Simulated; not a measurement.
A 6-atom cell of HfTiO4 built on the cubic fluorite structure (relaxed group R-3m) at its r2SCAN geometry, run at 4 levels of theory. The calculation is non-magnetic, and the structure need not be a phase that has been made.

The PBE+SOC input:
```yaml
crystal:
  lattice:
    - [1.7546156866, 1.0130278373, 5.6254121645]
    - [-1.7546156866, 1.0130278373, 5.6254121645]
    - [0.0, -2.0260556796, 5.6254121636]
  atoms:
    - { symbol: Hf, position: [0.0, 0.0, 0.0] }
    - { symbol: O, position: [0.1292532317, 0.1292532317, 0.1292532317] }
    - { symbol: O, position: [0.3781587782, 0.3781587782, 0.3781587782] }
    - { symbol: Ti, position: [0.5, 0.5, 0.5] }
    - { symbol: O, position: [0.6218412218, 0.6218412218, 0.6218412218] }
    - { symbol: O, position: [0.8707467683, 0.8707467683, 0.8707467683] }
kpoints:
  mp_grid: { grid: [8, 8, 8] }
  band_path:
    path:
      - [0.0, 0.0, 0.0]
      - [0.5, 0.5, 0.5]
      - [0.8117139747, 0.1882860253, 0.5]
      - [0.5, -0.1882860253, 0.1882860253]
      - [0.5, 0.0, 0.0]
      - [0.3441430126, -0.3441430126, 0.0]
      - [0.6558569874, 0.0, 0.3441430126]
      - [0.5, 0.0, 0.5]
      - [0.0, 0.5, 0.5]
    npoints: 1
hamiltonian:
  xc: pbe
scf:
  occupations: { method: fixed }
  n_extra_bands: 10
magnetization:
  noncollinear: true
  spin_orbit: true
output:
  forces: true
  stress: true
  eigenvalues: true
```

Main results, then, where recorded, the levels near the gap in eV from the Fermi energy (columns number the bands from 0), one row a point of the path (Γ, T, H₂, H₀, L, S₀, S₂, F, F):
```
Crystal: 6 atoms, lattice volume = 59.994 Å³
Symmetry: 12 space group operations + 12 with time reversal
Magnetic group: BNS 166.98 (UNI 1328)
```
```
Basis set: ecut = 420 eV, 1165 PW (Γ), FFT grids on a1−a3, a2−a3, a3
Bands: 72, of which v1, the nominal top of the filled ones, is band 62 counted from 1 (61 counted from 0)
k-points: 65 of 512
Free energy (F): -20517.753054 eV
Fermi energy:    14.449573 eV
--- Forces (eV/Å), atoms counted from 1 ---
  atom   1  Hf      0.00000      0.00000      0.00000
  atom   2  O       0.00000      0.00000      0.04560
  atom   3  O       0.00000      0.00000      0.01858
  atom   4  Ti      0.00000      0.00000      0.00000
  atom   5  O       0.00000      0.00000    -0.01858
  atom   6  O       0.00000      0.00000    -0.04560
--- Stress (GPa, compression-positive) ---
        5.814590       0.000000       0.000000
        0.000000       5.814590       0.000000
        0.000000       0.000000       5.807749
  P = ⅓ Tr σ = 5.8123 GPa (58.123 kbar)
```
```tsv
band_52	band_53	band_54	band_55	band_56	band_57	band_58	band_59	band_60	band_61	band_62	band_63	band_64	band_65	band_66	band_67
-2.437	-2.437	-2.269	-2.269	-0.869	-0.869	-0.751	-0.751	-0.723	-0.723	1.529	1.529	1.531	1.531	3.573	3.573
-2.239	-2.239	-2.073	-2.073	-2.022	-2.022	-1.444	-1.444	-1.416	-1.416	1.911	1.911	1.952	1.952	4.004	4.004
-2.759	-2.759	-1.770	-1.770	-1.520	-1.520	-1.064	-1.064	-0.627	-0.627	2.067	2.067	2.168	2.168	3.202	3.202
-2.759	-2.759	-1.770	-1.770	-1.520	-1.520	-1.064	-1.064	-0.627	-0.627	2.067	2.067	2.168	2.168	3.202	3.202
-2.023	-2.023	-1.972	-1.972	-1.868	-1.868	-1.342	-1.342	-1.003	-1.003	1.876	1.876	2.212	2.212	3.108	3.108
-2.833	-2.833	-1.741	-1.741	-1.519	-1.519	-1.076	-1.076	-0.543	-0.543	2.055	2.055	2.196	2.196	3.179	3.179
-2.833	-2.833	-1.741	-1.741	-1.519	-1.519	-1.076	-1.076	-0.543	-0.543	2.055	2.055	2.196	2.196	3.179	3.179
-2.371	-2.371	-2.186	-2.186	-1.927	-1.927	-1.809	-1.809	0.000	0.000	1.825	1.825	1.891	1.891	2.937	2.937
-2.371	-2.371	-2.186	-2.186	-1.927	-1.927	-1.809	-1.809	0.000	0.000	1.825	1.825	1.891	1.891	2.937	2.937
```

The PBE+SOC gap is indirect, 1.53 eV (F to Γ), below the direct gap of 1.83 eV at F.

Q: Another run on the same cell gave
```
Basis set: ecut = 500 eV, 1509 PW (Γ), FFT grids on a1−a3, a2−a3, a3
Bands: 36, of which v1, the nominal top of the filled ones, is band 31 counted from 1 (30 counted from 0)
k-points: 65 of 512
Free energy (F): -20521.504658 eV
Fermi energy:    14.128271 eV
--- Forces (eV/Å), atoms counted from 1 ---
  atom   1  Hf      0.00000      0.00000      0.00000
  atom   2  O       0.00000      0.00000      0.00012
  atom   3  O       0.00000      0.00000    -0.00096
  atom   4  Ti      0.00000      0.00000      0.00000
  atom   5  O       0.00000      0.00000      0.00096
  atom   6  O       0.00000      0.00000    -0.00012
--- Stress (GPa, compression-positive) ---
        0.000627       0.000000       0.000000
        0.000000       0.000627       0.000000
        0.000000       0.000000       0.028306
  P = ⅓ Tr σ = 0.0099 GPa (0.099 kbar)
```
```tsv
band_26	band_27	band_28	band_29	band_30	band_31	band_32	band_33
-2.428	-2.428	-0.894	-0.772	-0.772	1.888	1.888	4.073
-2.179	-2.179	-2.106	-1.434	-1.434	2.262	2.262	4.301
-2.820	-1.828	-1.551	-1.084	-0.636	2.416	2.507	3.495
-2.820	-1.828	-1.551	-1.084	-0.636	2.416	2.507	3.495
-2.080	-1.991	-1.935	-1.377	-1.009	2.222	2.538	3.384
-2.915	-1.797	-1.549	-1.098	-0.552	2.403	2.534	3.482
-2.915	-1.797	-1.549	-1.098	-0.552	2.403	2.534	3.482
-2.402	-2.311	-1.956	-1.843	0.000	2.174	2.236	3.232
-2.402	-2.311	-1.956	-1.843	0.000	2.174	2.236	3.232
```
Which level of theory and mesh gave it?

A: It is r2SCAN, on 8×8×8; the blocks that differ from the first input, but for the band path:
```yaml
hamiltonian:
  xc: r2scan
scf:
  occupations: { method: fixed }
  n_extra_bands: 5
```
(magnetization left out)
The r2SCAN gap is indirect, 1.89 eV (F to Γ), below the direct gap of 2.17 eV at F. The mean stress is close to zero (0.01 GPa).

Q: Another run on the same cell gave
```
Basis set: ecut = 420 eV, 1165 PW (Γ), FFT grids on a1−a3, a2−a3, a3
Bands: 36, of which v1, the nominal top of the filled ones, is band 31 counted from 1 (30 counted from 0)
k-points: 32 of 216
hybrid outer 1: dexx = +5.161e-2 eV, tail = 1.18e-3 eV
hybrid outer 2: dexx = +5.094e-6 eV, tail = 1.57e-7 eV, Δε = 9.46e-3 eV, ΔF = 7.72e-3 eV/Å
hybrid outer 3: dexx = +5.571e-9 eV, tail = 2.96e-9 eV, Δε = 2.10e-4 eV, ΔF = 1.36e-4 eV/Å
Free energy (F): -20498.474873 eV
Fermi energy:    13.546348 eV
--- Forces (eV/Å), atoms counted from 1 ---
  atom   1  Hf      0.00000      0.00000      0.00000
  atom   2  O       0.00000      0.00000      0.07336
  atom   3  O       0.00000      0.00000      0.12333
  atom   4  Ti      0.00000      0.00000      0.00000
  atom   5  O       0.00000      0.00000    -0.12333
  atom   6  O       0.00000      0.00000    -0.07336
--- Stress (GPa, compression-positive) ---
       -2.057872       0.000000       0.000000
        0.000000      -2.057872       0.000000
        0.000000       0.000000      -1.993356
  P = ⅓ Tr σ = -2.0364 GPa (-20.364 kbar)
```
```tsv
band_26	band_27	band_28	band_29	band_30	band_31	band_32	band_33
-2.627	-2.627	-0.968	-0.838	-0.838	3.069	3.069	5.194
-2.312	-2.312	-2.301	-1.526	-1.526	3.456	3.456	5.409
-3.025	-1.981	-1.684	-1.177	-0.637	3.657	3.757	4.572
-3.025	-1.981	-1.684	-1.177	-0.637	3.657	3.757	4.572
-2.222	-2.136	-2.093	-1.505	-1.048	3.459	3.737	4.451
-3.128	-1.947	-1.681	-1.187	-0.553	3.643	3.785	4.557
-3.128	-1.947	-1.681	-1.187	-0.553	3.643	3.785	4.557
-2.594	-2.495	-2.104	-1.978	0.000	3.406	3.426	4.295
-2.594	-2.495	-2.104	-1.978	0.000	3.406	3.426	4.295
```
Which level of theory and mesh gave it?

A: It is HSE06, judged by the exchange loop and the size of the gap (a near hybrid could fit too), on 6×6×6; the blocks that differ from the first input, but for the band path:
```yaml
kpoints:
  mp_grid: { grid: [6, 6, 6] }
hamiltonian:
  xc: hse06
scf:
  occupations: { method: fixed }
  n_extra_bands: 5
```
(magnetization left out)
HSE06 gives an indirect gap of 3.07 eV, from F to Γ; the least direct gap is 3.41 eV at F. The mean pressure at these positions is -2.0 GPa, compression counted positive. (The program warns that its thresholds are loose for a hybrid's stress.)

PBE0. Against the first input these blocks differ (the band path and keys that only write files left aside):
```yaml
kpoints:
  mp_grid: { grid: [6, 6, 6] }
hamiltonian:
  xc: pbe0
scf:
  occupations: { method: fixed }
  n_extra_bands: 5
```
(magnetization left out)

```
Basis set: ecut = 420 eV, 1165 PW (Γ), FFT grids on a1−a2, a2, −a2+a3
Bands: 36, of which v1, the nominal top of the filled ones, is band 31 counted from 1 (30 counted from 0)
k-points: 32 of 216
Exchange kernel: α = 0.2500, full range, Wigner–Seitz truncation, v(0) = 18403.3983 eV·Å³, q-mesh 6×6×6
hybrid outer 1: dexx = +6.759e-2 eV, tail = 1.31e-3 eV
hybrid outer 2: dexx = +6.987e-6 eV, tail = 3.06e-7 eV, Δε = 1.36e-2 eV, ΔF = 7.00e-3 eV/Å
hybrid outer 3: dexx = +8.090e-9 eV, tail = 4.54e-9 eV, Δε = 1.95e-4 eV, ΔF = 2.56e-4 eV/Å
Free energy (F): -20496.763742 eV
Fermi energy:    13.179631 eV
--- Forces (eV/Å), atoms counted from 1 ---
  atom   1  Hf      0.00000      0.00000      0.00000
  atom   2  O       0.00000      0.00000      0.07864
  atom   3  O       0.00000      0.00000      0.13093
  atom   4  Ti      0.00000      0.00000      0.00000
  atom   5  O       0.00000      0.00000    -0.13093
  atom   6  O       0.00000      0.00000    -0.07864
--- Stress (GPa, compression-positive) ---
       -2.017380       0.000000       0.000000
        0.000000      -2.017380       0.000000
        0.000000       0.000000      -1.961067
  P = ⅓ Tr σ = -1.9986 GPa (-19.986 kbar)
```
```tsv
band_26	band_27	band_28	band_29	band_30	band_31	band_32	band_33
-2.647	-2.647	-0.977	-0.846	-0.846	3.801	3.801	5.936
-2.336	-2.336	-2.332	-1.545	-1.545	4.198	4.198	6.150
-3.058	-2.007	-1.713	-1.201	-0.641	4.404	4.506	5.309
-3.058	-2.007	-1.713	-1.201	-0.641	4.404	4.506	5.309
-2.247	-2.166	-2.126	-1.531	-1.061	4.203	4.484	5.189
-3.156	-1.972	-1.711	-1.210	-0.557	4.390	4.534	5.294
-3.156	-1.972	-1.711	-1.210	-0.557	4.390	4.534	5.294
-2.614	-2.514	-2.141	-2.015	0.000	4.148	4.167	5.031
-2.614	-2.514	-2.141	-2.015	0.000	4.148	4.167	5.031
```

With PBE0 the valence top lies at F and the conduction bottom at Γ, 3.80 eV higher; the smallest vertical gap, at F, is 4.15 eV. With the atoms held, the mean pressure is -2.0 GPa (compression positive). The stress of a hybrid is loosely converged here.

Small level splittings and stresses of the hybrids carry the error of their coarser meshes.

Totals of different functionals, or with and without spin-orbit coupling, can't be compared.

Only the levels marked +SOC include spin-orbit coupling.

Cost: 7 timed runs behind this (inputs of 6 atoms) took 4.6 s to 1.8 min of wall time each (median 27 s), on 2 threads of AMD EPYC 7R13 (Zen 3), plus one NVIDIA H100 GPU for 3 of the runs. Among them: PBE band structure, 4.6 s on 2 threads; r2SCAN single point, 8.8 s on 2 threads; PBE relaxation, 27 s on 2 threads; r2SCAN relaxation, 35 s on 2 threads; HSE06 single point, 89 s on one NVIDIA H100 GPU, with 2 threads; PBE0 single point, 1.8 min on one NVIDIA H100 GPU, with 2 threads. The times give a sense of scale, and aren't a controlled comparison. The hosts were shared, so the times are rough. The program was a development build.
